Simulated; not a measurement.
**CaS: the crystal squeezed far**

The task here is to estimate one member of a computed series from the others.

Method: DFT, PBEsol, PAW with the program's default frozen-core files, scalar-relativistic.

## The starting structure

The structure is cubic, space group Pm-3m (No. 221). Conventional cell: a = 3.363 Å, b = 3.363 Å, c = 3.363 Å, α = 90.00°, β = 90.00°, γ = 90.00°. Ca (site symmetry m-3m) is surrounded by 8 S at 2.91 Å. Around S (site symmetry m-3m) lie 8 Ca at 2.91 Å.

As a file:

```
Ca S
1.0
     3.36311    0.00000    0.00000
     0.00000    3.36311    0.00000
     0.00000    0.00000    3.36311
Ca S
1 1
Cartesian
  0.0000 0.0000 0.0000
  1.6816 1.6816 1.6816
```

Whether this phase is the stable one at these pressures isn't tested.

Atoms are numbered in the order of the input: Ca1, S2.

Set-up of the first run:

input.yaml

```yaml
crystal:
  lattice:
    - [3.3631099121, 0.0, 0.0]
    - [0.0, 3.3631099121, 0.0]
    - [0.0, 0.0, 3.3631099121]
  atoms:
    - { symbol: Ca, position: [0.0, 0.0, 0.0] }
    - { symbol: S, position: [0.5, 0.5, 0.5] }
kpoints:
  mp_grid: { grid: [13, 13, 13] }
scf:
  occupations: { method: fermi_dirac, width: 0.05 }
hamiltonian:
  xc: pbesol
  pseudopotentials: { kind: paw }
output:
  forces: true
  stress: true
relax:
  f_tol: 0.005
  max_steps: 40
  cell: {}
```

On the command line:

```bash
$ dft run input.yaml --threads 1 --pin off --max-ram 2048MiB --backend cpu --events-out ev --progress --plain --runs-dir out
```

Steps of the session up to this table: Cell relaxed at zero pressure, PAW; Volume scaled by 1, PAW; Volume scaled by 0.95, PAW; Volume scaled by 0.85, PAW; Volume scaled by 0.75, PAW; Volume scaled by 0.65, PAW; Volume scaled by 0.55, PAW; Volume scaled by 0.45, PAW; Volume scaled by 0.4, PAW; Volume scaled by 0.4, PAW (cutoff 600 eV).

One table of the session follows, with a row left open; its other results are not shown here.

```
             method  volume over the first  volume (Å³/atom)  pressure (GPa)
                PAW                      1            20.305            0.00
                PAW                   0.95                 ?               ?
                PAW                   0.85            17.260           14.71
                PAW                   0.75            15.229           33.55
                PAW                   0.65            13.198           66.46
                PAW                   0.55            11.168          127.34
                PAW                   0.45             9.137          246.09
                PAW                    0.4             8.122          348.03
PAW (cutoff 600 eV)                    0.4             8.122          348.01
```

Estimate the missing values for PAW, 0.95.

As computed: volume (Å³/atom): 19.290; pressure (GPa): 3.69. In the column «volume (Å³/atom)» it lies between PAW, 0.85 (17.260) and PAW, 1 (20.305).

Time and hardware: 10 timed runs behind this (inputs of 2 atoms) needed 2 to 9.5 s of wall time each (median 2.4 s), on one thread of Arm Neoverse V1. The hosts were shared, and the program was a development build.
